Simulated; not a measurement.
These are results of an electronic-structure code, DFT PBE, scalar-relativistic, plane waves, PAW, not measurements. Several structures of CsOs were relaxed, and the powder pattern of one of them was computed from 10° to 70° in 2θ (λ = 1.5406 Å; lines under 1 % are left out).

Cu Kα1 powder pattern (kinematic, no thermal factors).
| 2θ (°) | relative intensity |
| --- | --- |
| 14.75 | 5 |
| 29.75 | 34 |
| 29.82 | 2 |
| 33.42 | 100 |
| 42.62 | 2 |
| 42.68 | 26 |
| 45.40 | 2 |
| 52.89 | 27 |
| 55.17 | 24 |
| 61.77 | 4 |
| 61.95 | 9 |

**Question.** Which structure gives it?
A.

```
Cs Os
1.0
     1.53882    0.88844    6.15091
    -1.53882    0.88844    6.15091
     0.00000   -1.77688    6.15091
Cs Os
1 1
Direct
  0.50000 0.50000 0.50000
  0.00000 0.00000 0.00000
```

B.

```
Cs Os
1.0
     3.09951    0.00000    0.00000
    -1.54975    2.68425    0.00000
     0.00000    0.00000    6.10248
Cs Os
1 1
Cartesian
  0.0000 0.0000 3.0512
  1.5498 0.8948 0.0000
```

C.

```
Cs Os
1.0
     2.99346    0.00000    0.00000
     0.00000    2.99346    0.00000
     0.00000    0.00000    6.00209
Cs Os
1 1
Direct
  0.50000 0.50000 0.50000
  0.00000 0.00000 0.00000
```

**Answer.** C. Its strongest line, at 2θ = 33.42°, has d = λ/(2 sin θ) = 2.679 Å and is the (1 0 1) reflection of the conventional P4/mmm cell with a = 2.993 Å, c = 6.002 Å. The others have their strongest lines at 35.0° (A); 36.5° (B).

The cells needn't be stable.
